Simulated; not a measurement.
## Band table of ZrO2 (fluorite type)

```
CELL_PARAMETERS angstrom
0.00000 2.43862 2.43862
2.43862 0.00000 2.43862
2.43862 2.43862 0.00000
ATOMIC_POSITIONS crystal
Zr 0.00000 0.00000 0.00000
O 0.25000 0.25000 0.25000
O 0.75000 0.75000 0.75000
```

The cell comes from a relaxation on PAW files under the same functional, begun from a prototype that needn't be the stable phase.

Computed with an electronic-structure code; functional r²SCAN, scalar-relativistic. Settings: a Γ-centred 12×12×12 k mesh, Fermi–Dirac smearing of 0.05 eV, no spin polarisation. Methods: LAPW: all electrons, basis error target 1 meV/atom.

This run: volume at 0.88 of the series' base cell.

The structure type is held throughout; the real material can change phase at far lower pressure.

Path points, in fractions of the reciprocal vectors: Γ (0.000, 0.000, 0.000), X (0.500, 0.000, 0.500), U (0.625, 0.250, 0.625), K (0.375, 0.375, 0.750), L (0.500, 0.500, 0.500), W (0.500, 0.250, 0.750). The distance column jumps between branches of the path. Levels in eV from the valence-band top; bands 16 to 26, counted from the lowest band of the run. The gap is 4.26 eV, the pressure 42.5 GPa.

```
# k(1/Å) point b16 b17 b18 b19 b20 b21 b22 b23 b24 b25 b26
0.000 Γ -19.81 -16.82 -6.12 -6.12 -6.12 -0.59 -0.59 -0.59 4.26 4.26 8.19
0.161 - -19.69 -16.90 -6.06 -6.06 -5.92 -0.99 -0.57 -0.57 4.31 4.46 8.38
0.322 - -19.35 -17.11 -5.88 -5.88 -5.37 -1.94 -0.53 -0.53 4.47 4.87 8.85
0.483 - -18.86 -17.39 -5.58 -5.58 -4.52 -3.09 -0.51 -0.51 4.72 5.21 9.45
0.644 - -18.29 -17.70 -5.18 -5.18 -4.23 -3.47 -0.57 -0.57 5.03 5.34 9.75
0.805 - -17.98 -17.72 -5.24 -4.69 -4.69 -2.32 -0.76 -0.76 5.25 5.38 9.36
0.966 - -18.20 -17.22 -6.05 -4.15 -4.15 -1.21 -1.10 -1.10 5.05 5.69 8.66
1.127 - -18.34 -16.87 -6.57 -3.64 -3.64 -1.51 -1.51 -0.34 4.86 5.92 7.95
1.288 X -18.39 -16.75 -6.75 -3.39 -3.39 -1.72 -1.72 0.00 4.79 6.01 7.67
1.345 - -18.38 -16.76 -6.74 -3.41 -3.39 -1.74 -1.71 0.00 4.80 6.01 7.67
1.402 - -18.36 -16.78 -6.70 -3.45 -3.39 -1.78 -1.69 -0.02 4.84 6.01 7.68
1.459 - -18.31 -16.81 -6.64 -3.51 -3.39 -1.85 -1.65 -0.04 4.88 6.01 7.69
1.516 - -18.26 -16.86 -6.55 -3.60 -3.39 -1.95 -1.60 -0.08 4.94 6.01 7.71
1.573 - -18.19 -16.91 -6.44 -3.70 -3.39 -2.07 -1.53 -0.13 4.99 6.01 7.75
1.630 - -18.12 -16.98 -6.31 -3.80 -3.38 -2.22 -1.46 -0.20 5.03 6.01 7.81
1.687 - -18.05 -17.05 -6.16 -3.90 -3.37 -2.38 -1.38 -0.28 5.05 6.01 7.88
1.744 U -17.98 -17.12 -6.00 -3.99 -3.36 -2.56 -1.29 -0.39 5.05 6.01 7.97
2.533 K -17.98 -17.12 -6.00 -3.99 -3.36 -2.56 -1.29 -0.39 5.05 6.01 7.97
2.703 - -17.84 -17.35 -5.57 -4.09 -3.27 -3.17 -1.12 -0.76 4.93 6.01 8.24
2.874 - -17.84 -17.52 -5.38 -3.82 -3.79 -3.10 -1.66 -0.68 4.78 5.98 8.37
3.045 - -18.03 -17.59 -5.38 -4.45 -3.24 -2.81 -2.53 -0.52 4.76 5.89 8.32
3.216 - -18.39 -17.54 -5.48 -5.01 -3.51 -2.65 -2.39 -0.44 4.83 5.69 8.36
3.387 - -18.85 -17.36 -5.66 -5.48 -4.48 -2.01 -1.86 -0.45 4.78 5.35 8.66
3.557 - -19.32 -17.12 -5.88 -5.83 -5.32 -1.36 -1.29 -0.51 4.59 4.89 8.75
3.728 - -19.68 -16.91 -6.05 -6.04 -5.91 -0.82 -0.80 -0.57 4.36 4.45 8.39
3.899 Γ -19.81 -16.82 -6.12 -6.12 -6.12 -0.59 -0.59 -0.59 4.26 4.26 8.19
4.039 - -19.72 -16.88 -6.07 -6.07 -5.98 -0.69 -0.68 -0.68 4.36 4.36 8.33
4.178 - -19.48 -17.03 -5.94 -5.94 -5.58 -0.96 -0.91 -0.91 4.61 4.61 8.62
4.317 - -19.15 -17.20 -5.73 -5.73 -5.01 -1.33 -1.18 -1.18 4.91 4.91 8.67
4.457 - -18.86 -17.30 -5.50 -5.50 -4.35 -1.71 -1.44 -1.44 5.13 5.13 8.29
4.596 - -18.72 -17.22 -5.27 -5.27 -3.73 -2.06 -1.63 -1.63 5.21 5.21 7.88
4.736 - -18.73 -17.03 -5.08 -5.08 -3.24 -2.34 -1.72 -1.72 5.17 5.17 7.71
4.875 - -18.78 -16.84 -4.97 -4.97 -2.93 -2.52 -1.75 -1.75 5.08 5.08 7.80
5.015 L -18.80 -16.77 -4.93 -4.93 -2.82 -2.60 -1.76 -1.76 5.04 5.04 7.91
5.129 - -18.75 -16.80 -4.97 -4.89 -2.80 -2.70 -1.79 -1.61 5.04 5.09 7.91
5.242 - -18.61 -16.89 -5.04 -4.75 -3.19 -2.41 -1.89 -1.39 5.05 5.21 7.90
5.356 - -18.39 -17.01 -5.13 -4.56 -3.58 -2.07 -1.95 -1.21 5.08 5.39 7.91
5.470 - -18.15 -17.16 -5.20 -4.49 -3.75 -2.22 -1.49 -1.13 5.14 5.55 7.94
5.584 - -17.90 -17.30 -5.25 -4.71 -3.52 -2.38 -1.15 -1.02 5.24 5.69 7.98
5.698 - -17.70 -17.41 -5.29 -4.97 -3.14 -2.51 -1.27 -0.62 5.36 5.77 8.03
5.812 - -17.57 -17.49 -5.31 -5.15 -2.79 -2.59 -1.45 -0.35 5.48 5.81 8.05
5.926 W -17.52 -17.52 -5.31 -5.22 -2.62 -2.62 -1.55 -0.26 5.54 5.82 8.06
6.006 - -17.68 -17.36 -5.58 -4.94 -2.78 -2.46 -1.56 -0.24 5.49 5.85 7.95
6.087 - -17.84 -17.21 -5.87 -4.61 -2.93 -2.30 -1.58 -0.21 5.37 5.90 7.86
6.167 - -17.99 -17.08 -6.12 -4.29 -3.07 -2.14 -1.61 -0.17 5.24 5.95 7.80
6.248 - -18.12 -16.97 -6.34 -4.00 -3.18 -2.00 -1.64 -0.12 5.11 5.98 7.74
6.328 - -18.24 -16.87 -6.52 -3.75 -3.27 -1.88 -1.67 -0.07 4.98 6.00 7.71
6.409 - -18.32 -16.81 -6.65 -3.56 -3.34 -1.80 -1.70 -0.03 4.88 6.01 7.68
6.489 - -18.37 -16.76 -6.73 -3.44 -3.38 -1.74 -1.72 -0.01 4.82 6.01 7.67
6.570 X -18.39 -16.75 -6.75 -3.39 -3.39 -1.72 -1.72 0.00 4.79 6.01 7.67
```

Timing: the run behind this (3 atoms in its input) took 26 s on one thread of AMD EPYC 7R43 (Zen 3), with a peak memory of 0.53 GiB. Command: `dft run input.yaml --threads 1 --pin off --max-ram 3072MiB --backend cpu --events-out ev --progress --plain --runs-dir out`. The host was shared, so the time is rough. The program was a development build.
